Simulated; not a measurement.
Level of theory: DFT PBE, scalar-relativistic, plane waves, PAW. Settings: cutoff 420 eV, Γ-centred meshes spaced at most about 0.3 Å⁻¹, and about 0.25 Å⁻¹ or finer for metals (2π included), Gaussian smearing. No spin polarisation.

These are static total energies at zero pressure.

Two relaxed structures of Be₂Se₃:

A.

Space group Imm2 (No. 44). a = 3.594 Å, b = 8.880 Å, c = 6.006 Å, α = 90.00°, β = 90.00°, γ = 90.00°
```json
{"atom": "Be", "site": "4d", "symmetry": "m..", "x": "0.5000", "y": "0.3285", "z": "0.2329"}
{"atom": "Se", "site": "4d", "symmetry": "m..", "x": "0.0000", "y": "0.6604", "z": "0.0157"}
{"atom": "Se", "site": "2a", "symmetry": "mm2", "x": "0.5000", "y": "0.5000", "z": "0.5029"}
```

B.

Space group P-4m2 (No. 115). a = 3.783 Å, b = 3.783 Å, c = 7.188 Å, α = 90.00°, β = 90.00°, γ = 90.00°
```
atom  site  symmetry       x       y       z
  Be    2g      2mm.  0.0000  0.5000  0.1814
  Se    1a      -4m2  0.0000  0.0000  0.0000
  Se    2f      2mm.  0.5000  0.5000  0.6642
```

Question: Which is lower in energy, and by how much?

Answer: A is lower, by 15 meV/atom. A has space group Imm2 (No. 44), 19.2 Å³/atom and no gap on its mesh; B has space group P-4m2 (No. 115), 20.6 Å³/atom and no gap. B holds Se–Se pairs (shortest 2.36 Å); in A the shortest Se–Se distance is 2.85 Å, near bonding range too. The denser one is the lower, and pressure would at first widen the difference. In A, Be is surrounded by 4 Se at 2.22–2.26 Å; around Se on a site of symmetry m lie 3 Be at 2.22–2.26 Å; around Se on a site of symmetry mm2 lie 2 Be at 2.22 Å. In B, around Be lie 4 Se at 2.19–2.30 Å; Se on a site of symmetry -4m2 is surrounded by 4 Be at 2.30 Å; around Se on a site of symmetry 2mm lie 2 Be at 2.19 Å and 1 Se at 2.36 Å. Both come from invented guesses. The lowest form computed isn't among them: it has space group P1 (No. 1), 20.9 Å³/atom and lies 30 meV/atom below the best shown.

The k mesh leaves some 4 meV/atom of noise in the energy of each metallic cell. Cells relaxed within their symmetry can be saddle points. Some candidate types were left out of the draw beforehand, so a known form may be missing.
